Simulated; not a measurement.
The elements of this relaxed trial crystal are hidden behind letters.

```
lattice vectors (Å)
   3.5751    0.0000    0.0000
  -1.7875    3.0961    0.0000
   0.0000    0.0000    5.7273
fractional positions
X 0.0000 0.0000 0.0000
Z 0.6667 0.3333 0.5000
Q 0.0000 0.0000 0.5000
```

Theory: DFT PBE, scalar-relativistic, plane waves, PAW, and for the lanthanide a 4f-in-core norm-conserving potential. The final run on the 3-atom cell used 660 eV, a Γ-centred 6×12×12 mesh, 0.10 eV smearing and no spin polarisation.

| Quantity | Value |
| --- | --- |
| Space group | P-6m2 (No. 187) |
| Conventional cell | a = 3.575 Å, c = 5.727 Å |
| Volume per atom | 21.13 Å³ |
| Density | 5.29 g/cm³ |
| Energy over the elements | −1.88 eV/atom |
| Gap on the 6×12×12 mesh of the 3-atom cell | 0 eV (a metal) |

Energies are uncorrected and count from the elements' standard states at the same level.

Question: X is a lanthanide, Z is a d-block element of period 4 and Q is a p-block element of period 2. Which elements are they?

Answer: X = Pr, Z = Sc, Q = O, so the formula is PrScO. Density times volume gives a mean mass of 5.29 × 21.13/1.6605 = 67.3 u per atom, and this set has 67.3 u. Around Pr lie 2 O at 2.86 Å, 6 Sc at 3.53 Å and 6 Pr at 3.58 Å; Sc has 3 O at 2.06 Å, 6 Pr at 3.53 Å and 6 Sc at 3.58 Å; O has 3 Sc at 2.06 Å and 2 Pr at 2.86 Å. Other sets within the hints have nearly the same mass, so mass alone doesn't settle it; this one was computed.

Trial moments died out on the coarse mesh, so the last step has no spin; another magnetic start might hold. A later test with randomly moved atoms came back to the same energy, though modes that don't fit the test's cell weren't probed. Another cell of the same search, in P4/mmm, lies 83 meV/atom lower, so this cell isn't the stable form at this level.

The lanthanide is trivalent by construction, without f bands, f moments or other valences. The reference runs of the other elements, and any phases without the lanthanide, used 420 eV, which shifts energies against them by under 10 meV/atom. The lanthanide's reference is the lowest of its hcp, dhcp and fcc cells.

Wall time of the runs with 3 atoms in the input, where recorded: PBE single point, 54 s; PBE cell relaxation (3 runs), 63 s to 4.3 min each. They ran on one thread of Arm Neoverse V1. Launch command: `dft run input.yaml --threads 1 --pin off --max-ram 2816MiB --backend cpu --events-out ev --progress --plain --runs-dir out`. The times give a sense of scale, and aren't a controlled comparison. The hosts were shared, and the program was a development build.
